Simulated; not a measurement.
**Two self-consistent states of NiCl2, rutile type**

An SCF can end in more than one state. Here NiCl2, rutile type, a known structure type filled with other elements, at an estimated volume, is run from each state found earlier: which lies lowest, and what else changes?

Program: an electronic-structure code. Level of theory: DFT, PBE, with U_eff = 6.83 eV on Ni d, plane waves, PAW. These are calculated values, not measurements.

### 1 Geometry

Symmetry: P4_2/mnm, No. 136, tetragonal system. The conventional cell has a = 5.741 Å, b = 5.741 Å, c = 3.774 Å, α = 90.00°, β = 90.00°, γ = 90.00°. Ni (site symmetry mmm) has 6 Cl at 2.47 Å as nearest neighbours. Around Cl (site symmetry m2m) lie 3 Ni at 2.47 Å.

As a file:

```xyz
6
Lattice="5.7405 0.0000 0.0000 0.0000 5.7405 0.0000 0.0000 0.0000 3.7735" Properties=species:S:1:pos:R:3 pbc="T T T"
Ni    0.0000    0.0000    0.0000
Ni    2.8703    2.8703    1.8868
Cl    1.7451    1.7451    0.0000
Cl    3.9954    3.9954    0.0000
Cl    4.6154    1.1251    1.8868
Cl    1.1251    4.6154    1.8868
```

The states: A, Ni1 up, Ni2 up (collinear spin); B, Ni1 up, Ni2 down (collinear spin). Each run reads its own saved solution as saved_state.

### 2 Run from state A

input.yaml

```yaml
crystal:
  lattice:
    - [5.7405283, 0.0, 0.0]
    - [0.0, 5.7405283, 0.0]
    - [0.0, 0.0, 3.77354591]
  atoms:
    - { symbol: Ni, position: [0.0, 0.0, 0.0], spin: 2.0 }
    - { symbol: Ni, position: [0.5, 0.5, 0.5], spin: 2.0 }
    - { symbol: Cl, position: [0.304, 0.304, 0.0] }
    - { symbol: Cl, position: [0.696, 0.696, 0.0] }
    - { symbol: Cl, position: [0.804, 0.196, 0.5] }
    - { symbol: Cl, position: [0.196, 0.804, 0.5] }
kpoints:
  mp_grid: { grid: [4, 4, 6], shift: [0, 0, 0] }
magnetization:
  spin_polarized: true
scf:
  occupations: { method: fermi_dirac }
  lower_state_search: "off"
  max_iter: 200
hamiltonian:
  pseudopotentials: { kind: paw }
  xc: pbe
  hubbard:
    projectors: all-electron-ortho-atomic
    sites: [{ species: Ni, l: d, u_eff: 6.83 }]
basis:
  ecutwfc: 420
  fft_grid_basis: typed
output:
  forces: true
  stress: true
  eigenvalues: true
  bader: true
  populations: true
  elf: true
  write_potential: true
  volumetric_format: npy
  dos:
    e_range: [-12, 8]
    de: 0.05
    projected: { site_lists: { Cl: [Cl], Ni: [Ni] } }
checkpoint:
  read: saved_state
```

### 4 Run from state B

Changes to input.yaml since step 2:

```diff
@@ -7,3 +7,3 @@
     - { symbol: Ni, position: [0.0, 0.0, 0.0], spin: 2.0 }
-    - { symbol: Ni, position: [0.5, 0.5, 0.5], spin: 2.0 }
+    - { symbol: Ni, position: [0.5, 0.5, 0.5], spin: -2.0 }
     - { symbol: Cl, position: [0.304, 0.304, 0.0] }
@@ -14,2 +14,16 @@
   mp_grid: { grid: [4, 4, 6], shift: [0, 0, 0] }
+  band_path:
+    path:
+      - [0.0, 0.0, 0.0]
+      - [0.0, 0.5, 0.0]
+      - [0.5, 0.5, 0.0]
+      - [0.0, 0.0, 0.0]
+      - [0.0, 0.0, 0.5]
+      - [0.0, 0.5, 0.5]
+      - [0.5, 0.5, 0.5]
+      - [0.0, 0.0, 0.5]
+      - [0.0, 0.5, 0.0]
+      - [0.0, 0.5, 0.5]
+      - [0.5, 0.5, 0.0]
+    npoints: 6
 magnetization:
```

(Steps that only read results are left out.)

What does the calculation give? Wanted: for each run, free energy; largest site moment; size of the net moment; gap; pressure; largest force.

**Answer**, as computed:

```tsv
state	free energy (meV/atom)	largest site moment (μB)	size of the net moment (μB/cell)	gap (eV)	pressure (GPa)	largest force (eV/Å)	SCF cycles
A	9.2	1.76	4.00	2.37	-0.6	0.07	11
B	0.0	1.74	0.00	2.51	-0.9	0.07	11
```

What this shows: State B lies lowest, 9.2 meV per atom under state A. Gaps that take in a band path and gaps read on the mesh alone aren't sampled alike. Every run converged, so convergence alone does not show that a state is the lowest.

Keep in mind: gaps of Fe, Co and Ni magnets can come out low on these datasets.

Of two timed runs behind this (inputs of 6 atoms), the shorter took 69 s of wall time and the longer 85 s, on one thread (processor not recorded). The program was a development build.
